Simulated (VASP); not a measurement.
# TePb (Fm-3m) in VASP: further runs

TePb is run at these levels: HSE06, PBE0, BHLYP; tasks: single point.

Everything below comes from runs of VASP 6.6.1. Logs are shortened: lines on timing, memory, paths and dates and some standing lists are left out, and cuts for length are marked.

**What was measured.**

From a printed reference work, monograph, for a bulk crystal of TePb at 4.2 K: band gap 0.19 eV (direct).

How close the calculation comes is told below.

### Step 1. The cell of the first run

It takes space group Fm-3m (No. 225, cubic). Conventional cell: a = 6.462 Å, b = 6.462 Å, c = 6.462 Å, α = 90.00°, β = 90.00°, γ = 90.00°. Within 4.3 Å of Pb (site symmetry m-3m) lie 6 Te at 3.23 Å. Within 4.3 Å of Te (site symmetry m-3m) lie 6 Pb at 3.23 Å.

### Step 2. Single point, HSE06

POSCAR

```
TePb
1.0
    0.0000000000      3.2310000000      3.2310000000
    3.2310000000      0.0000000000      3.2310000000
    3.2310000000      3.2310000000      0.0000000000
Pb Te
1 1
Direct
    0.0000000000      0.0000000000      0.0000000000
    0.5000000000      0.5000000000      0.5000000000
```

INCAR.step1

```
PREC = Accurate ; ENCUT = 520
EDIFF = 1E-5 ; ISMEAR = -1
SIGMA = 0.05 ; LREAL = False
LASPH = True ; NELM = 60
ALGO = Normal ; ISIF = 2
LWAVE = True ; LCHARG = False
GGA = PE ; NBANDS = 17
KPAR = 2
```

INCAR.step2

```
PREC = Accurate ; ENCUT = 520
EDIFF = 1E-6 ; ISMEAR = -1
SIGMA = 0.05 ; LREAL = False
LASPH = True ; NELM = 60
ALGO = Normal ; ISIF = 2
LWAVE = False ; LCHARG = False
GGA = PE ; LHFCALC = True
HFSCREEN = 0.2079 ; PRECFOCK = Normal
ISTART = 1 ; NBANDS = 17
KPAR = 2
```

KPOINTS

```
regular mesh
0
Gamma
  6 6 6
```

Potentials or basis: VASP PAW PBE potentials, release 64 (Pb_d, Te).

Launch:

```sh
$ cat potpaw_PBE.64/Pb_d/POTCAR potpaw_PBE.64/Te/POTCAR > POTCAR
$ cp INCAR.step1 INCAR
$ mpirun -np 2 vasp_std > vasp.out
$ cp INCAR.step2 INCAR
$ mpirun -np 2 vasp_std > vasp.out
```

OUTCAR:

```text
PREC = Accurate
   ENCUT = 520
   EDIFF = 1E-6
   ISMEAR = -1
   LREAL = False
   LASPH = True
   NELM = 60
   ISIF = 2
   GGA = PE
   LHFCALC = True
   HFSCREEN = 0.2079
   PRECFOCK = Normal
   ISTART = 1

 ion  position               nearest neighbor table
   1  0.000  0.000  0.000-   2 3.23   2 3.23   2 3.23   2 3.23   2 3.23   2 3.23
   2  0.500  0.500  0.500-   1 3.23   1 3.23   1 3.23   1 3.23   1 3.23   1 3.23

  LATTYP: Found a face centered cubic cell.
 ALAT       =     6.4620000000

  Lattice vectors:

 A1 = (   0.0000000000,   3.2310000000,   3.2310000000)
 A2 = (   3.2310000000,   0.0000000000,   3.2310000000)
 A3 = (   3.2310000000,   3.2310000000,   0.0000000000)

Analysis of symmetry for initial positions (statically):
=====================================================================
 Subroutine PRICEL returns:
 Original cell was already a primitive cell.

 Routine SETGRP: Setting up the symmetry group for a
 face centered cubic supercell.

 Subroutine GETGRP returns: Found 48 space group operations
 (whereof 48 operations were pure point group operations)
 out of a pool of 48 trial point group operations.

The static configuration has the point symmetry O_h .

Analysis of symmetry for dynamics (positions and initial velocities):
=====================================================================
 Subroutine PRICEL returns:
 Original cell was already a primitive cell.

 Routine SETGRP: Setting up the symmetry group for a
 face centered cubic supercell.

 Subroutine GETGRP returns: Found 48 space group operations
 (whereof 48 operations were pure point group operations)
 out of a pool of 48 trial point group operations.

The dynamic configuration has the point symmetry O_h .

 Subroutine INISYM returns: Found 48 space group operations
 (whereof 48 operations are pure point group operations),
 and found     1 'primitive' translations

----------------------------------------------------------------------------------------

                                     Primitive cell

  volume of cell :      67.4592

  direct lattice vectors                    reciprocal lattice vectors
     0.000000000  3.231000000  3.231000000    -0.154750851  0.154750851  0.154750851
     3.231000000  0.000000000  3.231000000     0.154750851 -0.154750851  0.154750851
     3.231000000  3.231000000  0.000000000     0.154750851  0.154750851 -0.154750851

  length of vectors
     4.569324020  4.569324020  4.569324020     0.268036337  0.268036337  0.268036337

  position of ions in fractional coordinates (direct lattice)
     0.000000000  0.000000000  0.000000000
     0.500000000  0.500000000  0.500000000

  ion indices of the primitive-cell ions
   primitive index   ion index
                 1           1
                 2           2

----------------------------------------------------------------------------------------

 KPOINTS: regular mesh

Automatic generation of k-mesh.
 Grid dimensions read from file:
 generate k-points for:    6    6    6

 Generating k-lattice:

  Cartesian coordinates                     Fractional coordinates (reciprocal lattice)
    -0.025791809  0.025791809  0.025791809     0.166666667  0.000000000  0.000000000
     0.025791809 -0.025791809  0.025791809     0.000000000  0.166666667  0.000000000
     0.025791809  0.025791809 -0.025791809     0.000000000  0.000000000  0.166666667

  Length of vectors
     0.044672723  0.044672723  0.044672723

  Shift w.r.t. Gamma in fractional coordinates (k-lattice)
     0.000000000  0.000000000  0.000000000

 Subroutine IBZKPT returns following result:
 ===========================================

 Found     16 irreducible k-points:

 Following reciprocal coordinates:
            Coordinates               Weight
  0.000000  0.000000  0.000000      1.000000
  0.166667  0.000000  0.000000      8.000000
  0.333333  0.000000  0.000000      8.000000
  0.500000  0.000000  0.000000      4.000000
  0.166667  0.166667  0.000000      6.000000
  0.333333  0.166667  0.000000     24.000000
[... 8 lines left out ...]
 -0.333333  0.333333  0.166667     24.000000
 -0.333333  0.500000  0.166667     12.000000
   k-points           NKPTS =     16   k-points in BZ     NKDIM =    216   number of bands    NBANDS=     17
   number of dos      NEDOS =    301   number of ions     NIONS =      2
   total plane-waves  NPLWV =  46656
   dimension x,y,z NGX =    36 NGY =   36 NGZ =   36
   dimension x,y,z NGXF=    72 NGYF=   72 NGZF=   72
   ions per type =               1   1
   NGX,Y,Z   is equivalent  to a cutoff of  13.10, 13.10, 13.10 a.u.
   NGXF,Y,Z  is equivalent  to a cutoff of  26.20, 26.20, 26.20 a.u.
 SYSTEM =  unknown system
   PREC   = accura    normal or accurate (medium, high low for compatibility)
   ISTART =      1    job   : 0-new  1-cont  2-samecut
   ICHARG =      0    charge: 1-file 2-atom 10-const
   ISPIN  =      1    spin polarized calculation?
   LNONCOLLINEAR =      F non collinear calculations
   LSORBIT =      F    spin-orbit coupling
   LASPH  =      T    aspherical Exc in radial PAW
   ENCUT  =  520.0 eV  38.22 Ry    6.18 a.u.   8.50  8.50  8.50*2*pi/ulx,y,z
   NELM   =     60;   NELMIN=  2; NELMDL=  0     # of ELM steps
   EDIFF  = 0.1E-05   stopping-criterion for ELM
   LREAL  =      F    real-space projection
   EDIFFG = 0.1E-04   stopping-criterion for IOM
   NSW    =      0    number of steps for IOM
   IBRION =     -1    ionic relax: 0-MD 1-quasi-New 2-CG
   NFREE  =      0    steps in history (QN), initial steepest desc. (CG)
   ISIF   =      2    stress and relaxation
   ISYM   =      3    0-nonsym 1-usesym 2-fastsym
   POTIM  = 0.5000    time-step for ionic-motion
   TEBEG  =    0.0;   TEEND  =   0.0 temperature during run
   PSTRESS=    0.0 pullay stress
   NELECT =      20.0000    total number of electrons
   NUPDOWN=      -1.0000    fix difference up-down
   EMIN   =  10.00;   EMAX   =-10.00  energy-range for DOS
   EFERMI =   0.00;   METHOD = LEGACY
   ISMEAR =    -1;   SIGMA  =   0.05  broadening in eV -4-tet -1-fermi 0-gaus
   EFERMI_NEDOS =   21; number of points for ismear=-14 and -15
   IALGO  =     38    algorithm
   IMIX   =      1    mixing-type and parameters
     AMIX     =   0.40;   BMIX     =  1.00
     AMIX_MAG =   1.60;   BMIX_MAG =  1.00
  volume/ion in A,a.u.               =      33.73       227.62
  Fermi-wavevector in a.u.,A,eV,Ry     =   1.091619  2.062861 16.213147  1.191633
  Thomas-Fermi vector in A             =   2.227868
   LORBIT       =      0    0 simple, 1 ext, 2 COOP (PROOUT), +10 PAW based schemes
   GGA     = PE    functional components
   LHFCALC =     T    Hartree Fock is set to
   PRECFOCK=normal    Normal, Fast or Accurate (Low or Medium for compatibility)
   ENCUT4O =  -1.0   cutoff for four orbital integrals eV
   NKREDX  =     1    reduce k-point grid by
   NKREDY  =     1    reduce k-point grid by
   NKREDZ  =     1    reduce k-point grid by
   AEXX    =    0.2500 exact exchange contribution
   HFSCREEN=    0.2079 screening length (either q_TF or 0.3 A-1)
   HFSCREENC=   0.2079 screening length for correlation (either q_TF or 0.3 A-1)
   ENCUTFOCK=  -1.0 apply spherical cutoff to Coloumb kernel
   IVDW    =     0    specifies the selected vdW correction
   LEPSILON=     F    determine dielectric tensor
   LRPA    =     F    only Hartree local field effects (RPA)
 non-spin polarized calculation
  energy-cutoff  :      520.00
  volume of cell :       67.46
 maximum number of plane-waves:      1853
 NGX is ok and might be reduce to    36

 number of electron      20.0000003 magnetization

 Free energy of the ion-electron system (eV)
  ---------------------------------------------------
  ext. energy  EPLUGINS =         0.00000000
  ---------------------------------------------------
  free energy    TOTEN  =        -8.97243128 eV

  energy without entropy =       -8.97243035  energy(sigma->0) =       -8.97243082

 E-fermi :   5.9005     XC(G=0):  -7.7590

 val. band max:        5.3619651263   @ k =   0.5000   0.0000   0.0000
 cond. band min:       6.4383779441   @ k =   0.5000   0.0000   0.0000
 fundamental gap:      1.0764128179
 Fermi energy:         5.9005483329

 k-point     1 :       0.0000    0.0000    0.0000
  band No.  band energies     occupation
      1     -13.1997      2.00000
      2     -13.1997      2.00000
      3     -13.1821      2.00000
      4     -13.1821      2.00000
      5     -13.1821      2.00000
      6      -7.9243      2.00000
[... 9 lines left out ...]
     16      11.7187      0.00000
     17      13.3611      0.00000

 k-point     2 :       0.1667    0.0000    0.0000
  band No.  band energies     occupation
      1     -13.2036      2.00000
      2     -13.2036      2.00000
      3     -13.1815      2.00000
      4     -13.1784      2.00000
      5     -13.1784      2.00000
      6      -7.6622      2.00000
[... 9 lines left out ...]
     16      12.2661      0.00000
     17      15.0754      0.00000

 k-point     3 :       0.3333    0.0000    0.0000
  band No.  band energies     occupation
      1     -13.2126      2.00000
      2     -13.2126      2.00000
      3     -13.1806      2.00000
      4     -13.1698      2.00000
      5     -13.1698      2.00000
      6      -6.9465      2.00000
[... 9 lines left out ...]
     16      13.7191      0.00000
     17      17.2637      0.00000

 k-point     4 :       0.5000    0.0000    0.0000
  band No.  band energies     occupation
      1     -13.2173      2.00000
      2     -13.2173      2.00000
      3     -13.1802      2.00000
      4     -13.1653      2.00000
      5     -13.1653      2.00000
      6      -6.3359      2.00000
[... 9 lines left out ...]
     16      15.4055      0.00000
     17      15.4055      0.00000
[... 183 lines left out ...]
      1     -13.2366      2.00000
      2     -13.2029      2.00000
      3     -13.1821      2.00000
      4     -13.1671      2.00000
      5     -13.1633      2.00000
      6      -6.4234      2.00000
[... 9 lines left out ...]
     16      15.2054      0.00000
     17      15.6903      0.00000

 k-point    15 :      -0.3333    0.3333    0.1667
  band No.  band energies     occupation
      1     -13.2396      2.00000
      2     -13.2067      2.00000
      3     -13.1753      2.00000
      4     -13.1727      2.00000
      5     -13.1597      2.00000
      6      -6.0011      2.00000
[... 9 lines left out ...]
     16      16.4715      0.00000
     17      16.6632      0.00000

 k-point    16 :      -0.3333    0.5000    0.1667
  band No.  band energies     occupation
      1     -13.2532      2.00000
      2     -13.1988      2.00000
      3     -13.1836      2.00000
      4     -13.1656      2.00000
      5     -13.1562      2.00000
      6      -5.9216      2.00000
[... 9 lines left out ...]
     16      16.8943      0.00000
     17      17.7880      0.00000

------------------------ aborting loop because EDIFF is reached ----------------------------------------

  FORCE on cell =-STRESS in cart. coord.  units (eV):
  Direction    XX          YY          ZZ          XY          YZ          ZX
  --------------------------------------------------------------------------------------
  -------------------------------------------------------------------------------------
  Total        0.3944795      0.3944795      0.3944795     -0.0000000      0.0000000     -0.0000000
  in kB        9.3690204      9.3690204      9.3690204     -0.0000000      0.0000000     -0.0000000
  external PRESSURE =       9.3690204 kB  Pullay stress =       0.0000000 kB

 VOLUME and BASIS-vectors are now :
 -----------------------------------------------------------------------------
  energy-cutoff  :      520.00
  volume of cell :       67.46
      direct lattice vectors                 reciprocal lattice vectors
     0.000000000  3.231000000  3.231000000    -0.154750851  0.154750851  0.154750851
     3.231000000  0.000000000  3.231000000     0.154750851 -0.154750851  0.154750851
     3.231000000  3.231000000  0.000000000     0.154750851  0.154750851 -0.154750851

 POSITION                                       TOTAL-FORCE (eV/Angst)
 -----------------------------------------------------------------------------------
      0.00000      0.00000      0.00000        -0.000000     -0.000000     -0.000000
      3.23100      3.23100      3.23100         0.000000      0.000000      0.000000
 -----------------------------------------------------------------------------------
    total drift:                                0.000002      0.000002      0.000000

  FREE ENERGIE OF THE ION-ELECTRON SYSTEM (eV)
  ---------------------------------------------------
  free  energy   TOTEN  =        -8.9724312837 eV

  energy  without entropy=       -8.9724303522  energy(sigma->0) =       -8.97243082
```

It took 42 min on 2 MPI ranks of Intel Xeon Platinum 8488C (Sapphire Rapids), shared host; peak memory 0.33 GiB.

Results:

```yaml
Free_energy: -8.9724 eV
Pressure: 0.9 GPa
Band_gap_on_the_k_mesh: 1.08 eV
```

Caveat: the PAW data sets were made with another functional, which shifts forces and pressure a little; spin-orbit coupling is left out, which moves the levels of the heavy elements.

[end of part 1 of 2]
